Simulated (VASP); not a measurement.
SrHfO3: single point with PBEsol

Crystal: SrHfO3.

```
Sr Hf O
1.0
     4.10579    0.00000    0.00000
     0.00000    4.10579    0.00000
     0.00000    0.00000    4.10579
Sr Hf O
1 1 3
Direct
  0.00000 0.00000 0.00000
  0.50000 0.50000 0.50000
  0.50000 0.50000 0.00000
  0.50000 0.00000 0.50000
  0.00000 0.50000 0.50000
```

The cell comes from a database or a generator and needn't be the stable form of this composition.

```yaml
Program: VASP 6.6.1
Task: single point
Functional: PBEsol
Potentials_or_basis: VASP PAW PBE potentials, release 64 (Sr_sv, Hf_pv, O)
Cutoff: 520 eV
k_mesh: 4 × 4 × 4
Occupations: gaussian, width 0.1 eV
Spin: no spin polarisation
Dipole_correction: no
Further_INCAR_settings: ALGO = Fast; EDIFF = 1e-06; NBANDS = 27
```

```
Pressure               : -1.2 GPa
Band gap on the k mesh : 3.67 eV, indirect (least direct gap 3.96 eV)
```

Levels at points of the mesh, in eV from the valence-band top:
```csv
k point,band 16,band 17,band 18,band 19,band 20,band 21,band 22,band 23
"(0.00, 0.00, 0.00)",-1.03,-0.29,-0.29,-0.29,3.67,3.67,3.67,4.55
"(0.50, 0.00, 0.00)",-2.07,-1.72,-0.49,-0.49,4.25,6.45,6.57,6.57
"(0.50, 0.50, 0.00)",-1.46,-1.46,-0.94,-0.08,6.50,6.50,6.73,6.99
"(0.50, 0.50, 0.50)",-3.55,0.00,0.00,0.00,6.16,6.16,6.16,8.22
```

Wall time 16 s on 1 thread of AMD EPYC 9R45 96-Core Processor (Zen 5), on a shared host, peak memory 0.15 GiB.

Caveat: the PAW data sets were made with another functional, which shifts forces and pressure a little; spin-orbit coupling is left out, which moves the levels of the heavy elements. A k mesh can miss the band edges.
